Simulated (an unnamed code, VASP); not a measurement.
**One calculation of Mn, two programs**

```
Mn
1.0
     2.46459    0.00000    0.00000
    -1.23229    2.13440    0.00000
     0.00000    0.00000    3.97426
Mn
2
Direct
  0.33333 0.66667 0.25000
  0.66667 0.33333 0.75000
```

Alike in both runs: task single point; functional LDA; k mesh 17 × 17 × 9; occupations fermi-dirac, width 0.1 eV; no spin polarisation.

```csv
,VASP,unnamed code
version,VASP 6.6.1,unnamed code
potentials or method,"VASP PAW LDA potentials, release 64 (Mn_pv)","plane waves (420 eV) with PAW, scalar-relativistic"
plane-wave cutoff (eV),520,420
valence electrons in the cell,26,30
```

```csv
,VASP,unnamed code,unnamed code less VASP
pressure (GPa),-11.6,-11.9,-0.32
largest component of the traceless stress (GPa),0.16,0.08,-0.084
```

The two sets of potentials don't hold the same shells in valence. The unnamed code warned: «pseudo_functional_mismatch».

Caveats: the run has no spin polarisation. Spin polarisation is off, so any magnetic state and its effect on volume and gap are missing.
